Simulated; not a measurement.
SrCaF₄ on the sites of the fluorite structure (relaxed group P4/mmm), relaxed with r2SCAN: it is tetragonal, P4/mmm (No. 123); conventional cell a = 3.963 Å, c = 5.647 Å, 14.78 Å³ an atom. Sr is surrounded by 8 F at 2.47 Å; F is surrounded by 2 Ca at 2.39 Å and 2 Sr at 2.47 Å; Ca is surrounded by 8 F at 2.39 Å. The primitive cell holds 6 atoms in 88.69 Å³. Simulation only: spin-unpolarised, and no claim that this is the phase found in nature.

Computed values: HSE06 (4×4×4) gives a least gap of 9.06 eV, with the direct gap within 0.05 eV of it. r2SCAN's ε∞ is 2.18. PBEsol's static dielectric constant, on its own cell and averaged over directions, is 8.1.

Problem. What is the density?

Solution. The cell holds 1 Sr, 4 F, 1 Ca: M = 1×87.620 + 4×18.998 + 1×40.078 = 203.69 u in V = 88.69 Å³. ρ = 1.66054 × M/V = 1.66054 × 203.69/88.69 = 3.814 g/cm³, for the static r2SCAN lattice.

Problem. At what wavelength does absorption set in by HSE06, excitons left aside?

Solution. λ = 1239.84 eV nm/E: 137 nm for the least gap. That lies in the ultraviolet, so by this gap the crystal is transparent to visible light.

Problem. What refractive index and reflectivity at normal incidence follow, below the gap and above the phonons?

Solution. n = √2.18 = 1.476; R = ((n − 1)/(n + 1))² = (0.476/2.476)² = 3.7 % a face.

Problem. As a gate dielectric 5 nm thick, what equivalent oxide thickness and capacitance would it have, with 3.9 for amorphous SiO₂?

Solution. EOT = t × 3.9/κ = 5 × 3.9/8.1 = 2.41 nm; C/A = ε₀κ/t = 8.854 × 8.1/5 = 14.3 fF/µm². This takes the ideal crystal's mean κ, without interface layers.

The meshes of the hybrids are coarse, so their gaps aren't converged to the digits shown.

For a response run the program warns that the ground state's bands aren't all converged, so ε∞ carries an extra error.

Run times: 7 timed runs behind this needed 3.9 to 51 s of wall time each (median 19 s), on 2 threads of AMD EPYC 7R13 (Zen 3), plus one NVIDIA H100 GPU for 3 of the runs. Of these: PBE band structure, 3.9 s on 2 threads; PBEsol relaxation, 14 s on 2 threads; r2SCAN relaxation, 19 s on 2 threads; HSE06 single point, 51 s on one NVIDIA H100 GPU, with 2 threads. Each time covers all that its run computed. The hosts were shared, and the program was a development build.
